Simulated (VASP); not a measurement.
# Mesh, vacuum, cutoff and functional for a single sheet of TiTe2

How far does the level below the vacuum of a single sheet of TiTe2 depend on the numerical settings, and how far on the functional?

Main program and level: VASP 6.6.1; PBEsol, no spin polarisation; plane waves and PAW (Te, Ti), in the first sound run; inputs show where later runs differ.

### Step 1. Starting point

The cell holds 3 atoms: 2 Te and 1 Ti. Cell: a = 3.777 Å, b = 3.777 Å, c = 18.415 Å, α = 90.0°, β = 90.0°, γ = 120.0°. It derives from TiTe2. 1 sheet cut from a layered arrangement of the crystal. Vacuum lies along c.

### Step 2. The base run

The base run sets the number that all others are held against.

Contents of INCAR:

```
SYSTEM = TiTe2
PREC = Normal
ENCUT = 350
EDIFF = 1E-06
NELM = 120
ISMEAR = 0
SIGMA = 0.05
LREAL = .FALSE.
ALGO = Normal
GGA = PS
NBANDS = 14
LASPH = .TRUE.
LORBIT = 11
LWAVE = .FALSE.
LCHARG = .FALSE.
KPAR = 4
IDIPOL = 3
LDIPOL = .TRUE.
DIPOL = 0.5 0.5 0.5
LVHAR = .TRUE.
LVACPOTAV = .TRUE.
NEDOS = 1500
```

Contents of POSCAR:

```
TiTe2
1.0
    3.7770000000      0.0000000000      0.0000000000
   -1.8885000000      3.2709779500      0.0000000000
    0.0000000000      0.0000000000     18.4153488000
Te Ti
2 1
Direct
    0.6666666670      0.3333333330      0.5927310370
    0.3333333330      0.6666666670      0.4072689630
    0.0000000000      0.0000000000      0.5000000000
```

Contents of KPOINTS:

```
Automatic mesh
0
Gamma
9 9 1
0 0 0
```

Potentials, in the order of the species: Te and Ti (PBE family, release 64).

On the command line:

```console
> mpirun -np 4 vasp_std
```

Output:

```text
[banner, memory and clock lines left out]
running    4 mpi-ranks, on    1 nodes
 distrk:  each k-point on    1 cores,    4 groups
 distr:  one band on    1 cores,    1 groups

 POSCAR found type information on POSCAR TeTi
 POSCAR found :  2 types and       3 ions
|                                                                             |
|               ----> ADVICE to this user running VASP <----                  |
|                                                                             |
|     You enforced a specific xc type in the INCAR file but a different       |
|     [... a line on the potential file left out ...]
|     I HOPE YOU KNOW WHAT YOU ARE DOING!                                     |
|                                                                             |

 LDA part: xc-table for (Slater+PW92), standard interpolation
 POSCAR, INCAR and KPOINTS ok, starting setup
 FFT: planning ... GRIDC
 FFT: planning ... GRID_SOFT
 FFT: planning ... GRID
 WAVECAR not read
 entering main loop
       N       E                     dE             d eps       ncg     rms          rms(c)
DAV:   1     0.849363179163E+02    0.84936E+02   -0.38743E+03   336   0.593E+02
DAV:   2    -0.109252269440E+02   -0.95862E+02   -0.89491E+02   482   0.139E+02
DAV:   3    -0.194731319136E+02   -0.85479E+01   -0.83277E+01   434   0.482E+01
DAV:   4    -0.197695776950E+02   -0.29645E+00   -0.29283E+00   470   0.105E+01
DAV:   5    -0.197797215408E+02   -0.10144E-01   -0.10143E-01   528   0.190E+00    0.136E+01
DAV:   6    -0.194145993380E+02    0.36512E+00   -0.73307E+00   418   0.315E+01    0.132E+01
DAV:   7    -0.181917033949E+02    0.12229E+01   -0.13344E+01   422   0.470E+01    0.827E+00
DAV:   8    -0.175951563470E+02    0.59655E+00   -0.14406E+00   342   0.772E+00    0.420E+00
DAV:   9    -0.172645582931E+02    0.33060E+00   -0.28481E-01   406   0.681E+00    0.133E+00
DAV:  10    -0.172574016765E+02    0.71566E-02   -0.29471E-02   408   0.111E+00    0.451E-01
DAV:  11    -0.172547989268E+02    0.26027E-02   -0.89108E-03   408   0.103E+00    0.205E-01
DAV:  12    -0.172545340234E+02    0.26490E-03   -0.18130E-03   372   0.621E-01    0.185E-01
DAV:  13    -0.172542845053E+02    0.24952E-03   -0.10554E-03   414   0.299E-01    0.577E-02
DAV:  14    -0.172543287956E+02   -0.44290E-04   -0.14157E-04   408   0.927E-02    0.339E-02
DAV:  15    -0.172544317043E+02   -0.10291E-03   -0.61803E-05   360   0.626E-02    0.215E-02
DAV:  16    -0.172544694955E+02   -0.37791E-04   -0.27631E-05   360   0.561E-02    0.136E-02
DAV:  17    -0.172544962117E+02   -0.26716E-04   -0.15084E-05   354   0.257E-02    0.142E-02
DAV:  18    -0.172545179781E+02   -0.21766E-04   -0.45264E-06   390   0.253E-02    0.109E-02
DAV:  19    -0.172545430704E+02   -0.25092E-04   -0.10272E-05   384   0.255E-02    0.778E-03
DAV:  20    -0.172545485647E+02   -0.54943E-05   -0.57834E-07   288   0.639E-03    0.837E-03
DAV:  21    -0.172545823639E+02   -0.33799E-04   -0.47905E-06   354   0.197E-02    0.490E-03
DAV:  22    -0.172545834353E+02   -0.10714E-05   -0.27835E-07   312   0.377E-03    0.248E-03
DAV:  23    -0.172545856946E+02   -0.22593E-05   -0.20262E-07   264   0.321E-03    0.106E-03
DAV:  24    -0.172545870822E+02   -0.13876E-05   -0.12111E-07   284   0.233E-03    0.301E-04
DAV:  25    -0.172545872624E+02   -0.18019E-06   -0.20341E-08   252   0.974E-04
|                                                                             |
|           W    W    AA    RRRRR   N    N  II  N    N   GGGG   !!!           |
|           W    W   A  A   R    R  NN   N  II  NN   N  G    G  !!!           |
|           W    W  A    A  R    R  N N  N  II  N N  N  G       !!!           |
|           W WW W  AAAAAA  RRRRR   N  N N  II  N  N N  G  GGG   !            |
|           WW  WW  A    A  R   R   N   NN  II  N   NN  G    G                |
|           W    W  A    A  R    R  N    N  II  N    N   GGGG   !!!           |
|                                                                             |
|     Did not find any points to average over, which means that no vacuum     |
|     field-free region was found. Please increase the size of  your cell     |
|     in the dimension of the dipole correction to obtain accurate            |
|     workfunction values.                                                    |
|                                                                             |

   1 F= -.17254587E+02 E0= -.17253126E+02  d E =-.292232E-02
```

Wall time 10 s (4 MPI ranks of Intel Xeon Platinum 8259CL at 2.50GHz (Skylake/Cascade Lake), shared host); peak memory 0.68 GiB; 38 s of CPU time.

The logs omit lines about the potential files and the build; timing stands in the text.

From OUTCAR (step 2):

```text
ion  position               nearest neighbor table
   1  0.667  0.333  0.593-   3 2.77   3 2.77   3 2.77
   2  0.333  0.667  0.407-   3 2.77   3 2.77   3 2.77
   3  0.000  0.000  0.500-   1 2.77   2 2.77   2 2.77   1 2.77   1 2.77   2 2.77

  LATTYP: Found a hexagonal cell.
 ALAT       =     3.7770000000
 C/A-ratio  =     4.8756549643

 Subroutine GETGRP returns: Found 12 space group operations
 (whereof 12 operations were pure point group operations)

The static configuration has the point symmetry D_3d.

 Found     12 irreducible k-points:

   k-points           NKPTS =     12   k-points in BZ     NKDIM =     12   number of bands    NBANDS=     14

   dimension x,y,z NGX =    18 NGY =   18 NGZ =   84
   dimension x,y,z NGXF=    36 NGYF=   36 NGZF=  168

   ENCUT  =  350.0 eV  25.72 Ry    5.07 a.u.   5.76  5.76 28.09*2*pi/ulx,y,z

   NELECT =      16.0000    total number of electrons

 k-points in reciprocal lattice and weights: Automatic mesh
   0.00000000  0.00000000  0.00000000       0.012
   0.11111111  0.00000000  0.00000000       0.074
   0.22222222  0.00000000  0.00000000       0.074
   0.33333333  0.00000000  0.00000000       0.074
   0.44444444  0.00000000  0.00000000       0.074
   0.11111111  0.11111111  0.00000000       0.074
   0.22222222  0.11111111  0.00000000       0.148
   0.33333333  0.11111111  0.00000000       0.148
   0.44444444  0.11111111  0.00000000       0.074
   0.22222222  0.22222222  0.00000000       0.074
   0.33333333  0.22222222  0.00000000       0.148
   0.33333333  0.33333333  0.00000000       0.025

 dipolmoment           0.000000      0.000000      0.000000 electrons x Angstroem

 average (electrostatic) potential at core
       1 -95.0368       2 -95.0368       3 -31.4945

 E-fermi :  -1.3143

 k-point     1 :       0.0000    0.0000    0.0000
  band No.  band energies     occupation
    ...
      2     -12.4133      2.00000
      3      -5.4486      2.00000
      4      -2.8548      2.00000
      5      -2.8548      2.00000
      6      -2.5583      2.00000
      7      -0.9277      0.00000
      8      -0.9277      0.00000
      9      -0.7629      0.00000
     10      -0.1832      0.00000
     11      -0.1832      0.00000
    ...

 k-point     2 :       0.1111    0.0000    0.0000
  band No.  band energies     occupation
    ...
      3      -5.2975      2.00000
      4      -3.4076      2.00000
      5      -2.8336      2.00000
      6      -2.1960      2.00000
      7      -1.6923      2.00000
      8      -1.2726      0.23874
      9      -0.8744      0.00000
     10      -0.1276      0.00000
     11       0.0265      0.00000
     12       1.4031      0.00000
    ...

 k-point     3 :       0.2222    0.0000    0.0000
  band No.  band energies     occupation
    ...
      4      -4.1568      2.00000
      5      -3.2658      2.00000
      6      -2.8242      2.00000
      7      -2.1126      2.00000
      8      -1.7289      2.00000
      9      -1.0713      0.00000
     10      -0.0248      0.00000
     11       0.0981      0.00000
     12       0.9157      0.00000
     13       1.7303      0.00000
    ...

  Total       -1.6994802     -1.6994802     -0.3343768      0.0000000      0.0000000      0.0000000
  in kB      -11.9680153    -11.9680153     -2.3547355      0.0000000      0.0000000      0.0000000
  external PRESSURE =      -8.7635887 kB  Pullay stress =       0.0000000 kB

  energy-cutoff  :      350.00
  volume of cell :      227.51
      direct lattice vectors                 reciprocal lattice vectors
     3.777000000  0.000000000  0.000000000     0.264760392  0.152859484  0.000000000
    -1.888500000  3.270977950  0.000000000     0.000000000  0.305718967  0.000000000
     0.000000000  0.000000000 18.415348800     0.000000000  0.000000000  0.054302528

 POSITION                                       TOTAL-FORCE (eV/Angst)
 -----------------------------------------------------------------------------------
      1.88850      1.09033     10.91535         0.000000      0.000000     -0.094120
     -0.00000      2.18065      7.50000        -0.000000      0.000000      0.094120
      0.00000      0.00000      9.20767        -0.000000      0.000000      0.000000
 -----------------------------------------------------------------------------------
    total drift:                                0.000000     -0.000000     -0.000000

  FREE ENERGIE OF THE ION-ELECTRON SYSTEM (eV)
  ---------------------------------------------------
  free  energy   TOTEN  =       -17.2545872624 eV

  energy  without entropy=      -17.2516649380  energy(sigma->0) =      -17.25312610

 vacuum level on the upper side and lower side of the slab         3.675         3.675

 total charge
# of ion       s       p       d       tot
------------------------------------------
    1        1.385   1.994   0.033   3.411
    2        1.385   1.994   0.033   3.411
    3        0.397   0.592   2.357   3.346
--------------------------------------------------
tot          3.166   4.579   2.423  10.168

[... 3 further parts left out ...]
```

This run has no spin polarisation, so a moment on Ti, if there is one, isn't seen. The PAW data sets were made with PBE, which is usual practice but a small mismatch for other functionals. The data set Ti keeps the semicore shell frozen, which is cheaper and a little less accurate.

This step gave:

| Quantity | Value |
| --- | --- |
| electronic cycles | 25 |
| electrons | 16 |
| free energy (TOTEN) | -17.25 eV |
| energy at zero smearing | -17.25 eV |
| Fermi energy | -1.314 eV |
| labelled metallic, from the levels on this mesh | yes |
| dipole moment | 0, 0, 0 e·Å |
| vacuum levels | 3.675, 3.675 eV |
| work functions of the upper and lower face | 4.989, 4.989 eV |
| highest filled level below the vacuum | 4.989 eV |

Zero at the Fermi level. Planar average of the electrostatic potential against height:

```csv
height (Å),planar average of the electrostatic potential (eV)
0,4.99
1,4.99
2,4.99
3,4.99
4,4.99
5,4.94
6,4.14
7,-8.66
8,-10.0
9,-2.38
10,-3.11
11,-14.9
12,2.33
13,4.83
14,4.98
15,4.99
16,4.99
17,4.99
18,4.99
```

Density of states in the PAW spheres, an atom over height of the layer and energy from the Fermi level.

Ten even steps from '_' (0.00 states/eV) to '@' (2.28 states/eV), each cell a mean:
```
__@@__
__--__
__..__
::..::
::::::
--##--
--++--
::--::
::::::
......
::::::
::::::
__..__
______
______
______
______
______
______
______
______
______
```
Columns: height of the layer (Å) from 7.5 to 10.9; rows upwards: energy from the Fermi level (eV) from -7.9 to 0.5.

Force by atom:

```csv
atom,x (eV/Å),y (eV/Å),z (eV/Å),size
Te1,0.0000,0.0000,-0.0941,0.0941
Te2,0.0000,0.0000,0.0941,0.0941
Ti3,0.0000,0.0000,0.0000,0.0000
```

The highest filled level lies 4.99 eV below the vacuum at the upper face.

Only the dipole across the slab is computed (IDIPOL = 3); zeros along the plane are no results.

The map of layer states is cut here 0.5 eV above the Fermi level, so it leaves out the states above that.

### Step 3. Another mesh, mesh points along a 3, k-mesh 3×3×1

The mesh decides how well the Fermi level or the band edge is found.

INCAR, as its differences from that of step 2:

```diff
@@ -15,3 +15,3 @@
 LCHARG = .FALSE.
-KPAR = 4
+NCORE = 4
 IDIPOL = 3
@@ -21,2 +21 @@
 LVACPOTAV = .TRUE.
-NEDOS = 1500
```

POSCAR is that of step 2.

Contents of KPOINTS:

```
Automatic mesh
0
Gamma
3 3 1
0 0 0
```

On the command line:

```console
> mpirun -np 4 vasp_std
```

Output:

```text
[banner, memory and clock lines left out]
running    4 mpi-ranks, on    1 nodes
 distrk:  each k-point on    4 cores,    1 groups
 distr:  one band on    4 cores,    1 groups

 POSCAR found type information on POSCAR TeTi
 POSCAR found :  2 types and       3 ions
 [... a notice as in an earlier step ...]

 LDA part: xc-table for (Slater+PW92), standard interpolation
 POSCAR, INCAR and KPOINTS ok, starting setup
 FFT: planning ... GRIDC
 FFT: planning ... GRID_SOFT
 FFT: planning ... GRID
 WAVECAR not read
 entering main loop
       N       E                     dE             d eps       ncg     rms          rms(c)
DAV:   1     0.842887241039E+02    0.84289E+02   -0.40892E+03    84   0.617E+02
DAV:   2    -0.111504232319E+02   -0.95439E+02   -0.88181E+02   112   0.132E+02
DAV:   3    -0.190762667617E+02   -0.79258E+01   -0.77137E+01   110   0.469E+01
DAV:   4    -0.193623665022E+02   -0.28610E+00   -0.28425E+00   104   0.987E+00
DAV:   5    -0.193703505955E+02   -0.79841E-02   -0.79795E-02   124   0.181E+00    0.133E+01
DAV:   6    -0.195472864335E+02   -0.17694E+00   -0.67991E+00    84   0.308E+01    0.142E+01
DAV:   7    -0.178204908615E+02    0.17268E+01   -0.18600E+01   104   0.485E+01    0.773E+00
DAV:   8    -0.174560285151E+02    0.36446E+00   -0.16217E+00    84   0.679E+00    0.421E+00
DAV:   9    -0.171143612378E+02    0.34167E+00   -0.30224E-01   106   0.591E+00    0.170E+00
DAV:  10    -0.170873811746E+02    0.26980E-01   -0.27267E-02   118   0.131E+00    0.112E+00
DAV:  11    -0.170730699985E+02    0.14311E-01   -0.13873E-02   106   0.136E+00    0.619E-01
DAV:  12    -0.170716386790E+02    0.14313E-02   -0.37405E-03   102   0.444E-01    0.140E-01
DAV:  13    -0.170716101452E+02    0.28534E-04   -0.99478E-04   102   0.265E-01    0.164E-01
DAV:  14    -0.170713249740E+02    0.28517E-03   -0.10721E-03    96   0.381E-01    0.133E-01
DAV:  15    -0.170713748342E+02   -0.49860E-04   -0.13792E-04    96   0.101E-01    0.733E-02
DAV:  16    -0.170714284968E+02   -0.53663E-04   -0.39114E-05    98   0.817E-02    0.524E-02
DAV:  17    -0.170714626519E+02   -0.34155E-04   -0.33182E-05    90   0.510E-02    0.449E-02
DAV:  18    -0.170714857959E+02   -0.23144E-04   -0.15500E-05    96   0.416E-02    0.359E-02
DAV:  19    -0.170714981623E+02   -0.12366E-04   -0.78573E-06    96   0.154E-02    0.147E-02
DAV:  20    -0.170715175206E+02   -0.19358E-04   -0.78713E-06    96   0.285E-02    0.207E-02
DAV:  21    -0.170715261382E+02   -0.86176E-05   -0.23135E-06    88   0.122E-02    0.955E-03
DAV:  22    -0.170715304065E+02   -0.42683E-05   -0.27126E-07    60   0.259E-03    0.351E-03
DAV:  23    -0.170715444225E+02   -0.14016E-04   -0.36321E-07    68   0.322E-03    0.169E-03
DAV:  24    -0.170715463956E+02   -0.19731E-05   -0.83723E-08    72   0.173E-03    0.581E-04
DAV:  25    -0.170715485355E+02   -0.21398E-05   -0.12757E-07    74   0.182E-03    0.355E-04
DAV:  26    -0.170715488436E+02   -0.30808E-06   -0.16514E-08    66   0.968E-04
 [... a notice as in an earlier step ...]

   1 F= -.17071549E+02 E0= -.17062979E+02  d E =-.171403E-01
```

Elapsed: 6.8 s, on 4 MPI ranks; peak memory 0.43 GiB.

Parts of OUTCAR (step 3):

```text
The static configuration has the point symmetry D_3d.

 Found      3 irreducible k-points:

   k-points           NKPTS =      3   k-points in BZ     NKDIM =      3   number of bands    NBANDS=     14

   NELECT =      16.0000    total number of electrons

 E-fermi :  -1.2455

 k-point     1 :       0.0000    0.0000    0.0000
  band No.  band energies     occupation
    ...
      2     -12.4242      2.00000
      3      -5.4328      2.00000
      4      -2.7995      2.00000
      5      -2.7995      2.00000
      6      -2.5558      2.00000
      7      -0.8400      0.00000
      8      -0.8400      0.00000
      9      -0.7250      0.00000
     10      -0.1957      0.00000
     11      -0.1957      0.00000
    ...

 k-point     2 :       0.3333    0.0000    0.0000
  band No.  band energies     occupation
    ...
      5      -4.0713      2.00000
      6      -2.9006      2.00000
      7      -2.5292      2.00000
      8      -1.9371      2.00000
      9      -1.2303      0.66667
     10       0.0539      0.00000
     11       0.1491      0.00000
     12       1.3554      0.00000
     13       1.7693      0.00000
     14       3.5203      0.00000

  Total       -1.2934979     -1.2934979     -0.4929719     -0.0000000     -0.0000000     -0.0000000
  in kB       -9.1090220     -9.1090220     -3.4715878     -0.0000000     -0.0000000     -0.0000000
  external PRESSURE =      -7.2298773 kB  Pullay stress =       0.0000000 kB

 POSITION                                       TOTAL-FORCE (eV/Angst)
 -----------------------------------------------------------------------------------
      1.88850      1.09033     10.91535        -0.000000      0.000000     -0.140193
     -0.00000      2.18065      7.50000         0.000000     -0.000000      0.140193
      0.00000      0.00000      9.20767         0.000000      0.000000      0.000000
 -----------------------------------------------------------------------------------
    total drift:                                0.000000     -0.000000     -0.000000

  FREE ENERGIE OF THE ION-ELECTRON SYSTEM (eV)
  ---------------------------------------------------
  free  energy   TOTEN  =       -17.0715488436 eV

  energy  without entropy=      -17.0544085858  energy(sigma->0) =      -17.06297871

 vacuum level on the upper side and lower side of the slab         3.678         3.678

 total charge
# of ion       s       p       d       tot
------------------------------------------
    1        1.381   2.002   0.030   3.414
    2        1.381   2.002   0.030   3.414
    3        0.385   0.587   2.377   3.349
--------------------------------------------------
tot          3.148   4.591   2.438  10.177

[... 7 parts as in an earlier step ...]

[... 3 further parts left out ...]
```

Numbers from this step:

```
electronic cycles                          : 26
free energy (TOTEN)                        : -17.07 eV
energy at zero smearing                    : -17.06 eV
Fermi energy                               : -1.246 eV
vacuum levels                              : 3.678, 3.678 eV
work functions of the upper and lower face : 4.923, 4.923 eV
highest filled level below the vacuum      : 4.923 eV
```

Force by atom:

```csv
atom,x (eV/Å),y (eV/Å),z (eV/Å),size
Te1,0.000,0.000,-0.140,0.140
Te2,0.000,0.000,0.140,0.140
Ti3,0.000,0.000,0.000,0.000
```

Against the base run its depth below the vacuum changes by -0.07 eV and the energy by +63.4 meV an atom.

[end of part 1 of 4]

[Lines on the potential files, build, host, timing and source positions are cut from VASP's logs without a mark.]

[Logs are printed without paths, hosts, clocks, repeated set-up lines and the standing remarks that a program may print on its own settings, such as how far it seeks lower states.]

[Hosts, paths, dates, database ids (printed as entryN), source tags and the programs' standing remarks are cut or masked in the printed files.]

[In band tables of VASP the shares of atoms and orbitals are scaled to a sum of 1 inside the atoms' spheres.]

[Runs that stopped without an error message from VASP are left out.]
